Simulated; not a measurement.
Method: DFT PBE, scalar-relativistic, plane waves, PAW. Cutoff 420 eV, Γ-centred meshes of about 0.25 Å⁻¹ or finer for metals and 0.3 Å⁻¹ for insulators (2π included), Gaussian smearing. No spin polarisation.

Relaxed structures of In2SiH2, with energies over the first row. Coordination counts H or Si atoms around In (for each partner element, those within 1.25 times its shortest distance or 1.15 times the sum of covalent radii, where it is the nearest in units of that sum or under 1.3; a slash parts the counts of unlike sites).

| # | form | sites | V (Å³/atom) | coordination | ΔE (meV/atom) |
| --- | --- | --- | --- | --- | --- |
| 1 | I4/mmm | In 4d; Si 2a; H 4e | 16.7 | In 4 | 0 |
| 2 | P-6m2 | In 1f, 1a; Si 1e; H 2h | 20.6 | In 2/3 | 82 |

A further structure, relaxed alike:

```cif
data_structure
_symmetry_space_group_name_H-M 'P 1'
_symmetry_Int_Tables_number 1
_cell_length_a 5.9743
_cell_length_b 11.8546
_cell_length_c 3.9336
_cell_angle_alpha 90.000
_cell_angle_beta 90.000
_cell_angle_gamma 90.000
_cell_volume 278.59
loop_
_atom_site_label
_atom_site_type_symbol
_atom_site_fract_x
_atom_site_fract_y
_atom_site_fract_z
_atom_site_occupancy
In1 In 0.00000 0.35442 0.50000 1
In2 In 0.50000 0.64558 0.50000 1
In3 In 0.00000 0.64558 0.50000 1
In4 In 0.50000 0.35442 0.50000 1
Si1 Si 0.25000 0.50000 0.99997 1
Si2 Si 0.75000 0.50000 0.00003 1
H1 H 0.81285 0.00000 0.23421 1
H2 H 0.68715 0.00000 0.23421 1
H3 H 0.18715 0.00000 0.76579 1
H4 H 0.31285 0.00000 0.76579 1
```

Task: Where does it fall in the ranking, and at what energy?

Result: It falls between rows 1 and 2, 34 meV/atom above row 1, with space group Pmma (No. 51) and 27.9 Å³/atom. The shortest distance is 0.75 Å (H–H) in this cell and 0.77 Å (H–H) in row 1. This cell and row 1 both hold H–H pairs as short as in free H₂ molecules. In is surrounded by 2 In at 2.99 Å and 4 Si at 3.01 Å; around Si lie 2 Si at 2.99 Å and 8 In at 3.01 Å; around H lies 1 H at 0.75 Å.

Even the lowest cell shown lies +0.23 eV/atom against the elements' standard structures at this level. Weakly bound directions are ill-defined at this level, which has no dispersion term (Pmma), and this can change margins and order among such cells. With hydrogen, zero-point motion can shift such differences by 10 meV/atom or more. With atoms moved at random, row 1 came back. Row 2 and the further cell had no clear such test and can be saddle points. Some candidate types were left out of the draw beforehand, so a known form may be missing.

Wall times, where recorded: PBE cell relaxation (3 runs, 5 to 10 atoms), 45 to 90 s each on one thread; PBE phonon run, 6.6 min on 3 threads. They ran on Arm Neoverse V1. Launch command of the longest: `dft run input.yaml --threads 3 --pin off --max-ram 7680MiB --backend cpu --events-out ev --progress --plain --runs-dir out`. Each time covers all that its run computed. The hosts were shared, so the times are rough. The program was a development build.
